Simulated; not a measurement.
Single point with PBE, with U = 5.58 eV and J = 0.47 eV on Rh d (all-electron-ortho-atomic projectors), spin-orbit coupling. Cutoff 420 eV, PAW datasets, 6×6×6 Γ-centred k mesh, gaussian filling (width 0.0579 eV).

Computed maps in the lattice plane spanned by b (left to right, 5.21 Å, 16 points from zero) and c (bottom to top, 5.21 Å, 16 points from zero), 60° apart, at height 0.625 along a. The fields are smooth PAW ones with compensation charges, not the true ones near nuclei.

Valence density. Digits on a logarithmic scale: 0 up to 0.03 e/Å³, each further digit a factor of 1.6, 9 from 1.3 e/Å³ up:
```
5544445556799765
6655455666666666
9976556799766667
9999656999996669
9999966999999669
9999976799999767
9999996699999966
6999996669999965
5679976666799765
4556666666666655
4445556799765554
3334456999996544
3333456999999654
3333345799999754
4333345699999965
4433344569999965
```

ELF less spin currents. Ten even steps from '0' (0.04) to '9' (0.78):
```
3333333332344323
2333333322222222
4443333444322223
7884232488742224
8998422489984224
7999732379997323
4899842248998422
2488742224788423
3344432222344433
3333222222222333
3333332344323333
1113332478742333
1001333489984333
1000133489998433
3100133348998433
3311133324787423
```

Question: The cell is YRh2. Which atoms lie within 0.2 Å of this plane, and where (fractions of b and c)?

Answer: Rh at (0.62, 0.62), Rh at (0.62, 0.12), Rh at (0.12, 0.62). The whole cell:
```
Y Rh
1.0
     0.00000    3.68478    3.68478
     3.68478    0.00000    3.68478
     3.68478    3.68478    0.00000
Y Rh
2 4
Cartesian
  0.0000 0.0000 0.0000
  1.8424 1.8424 1.8424
  4.6060 4.6060 4.6060
  4.6060 2.7636 2.7636
  2.7636 2.7636 4.6060
  2.7636 4.6060 2.7636
```

The state carries no moments; the state need not be the lowest.

Origin: a known structure type with other elements, at an estimated volume, so it need not be a known compound. Caveats: started without moments under time reversal, so no moment could form.

Time and hardware: the run behind this (6 atoms in its input) took 1.7 min of wall time on 2 threads (processor not recorded). The program was a development build.
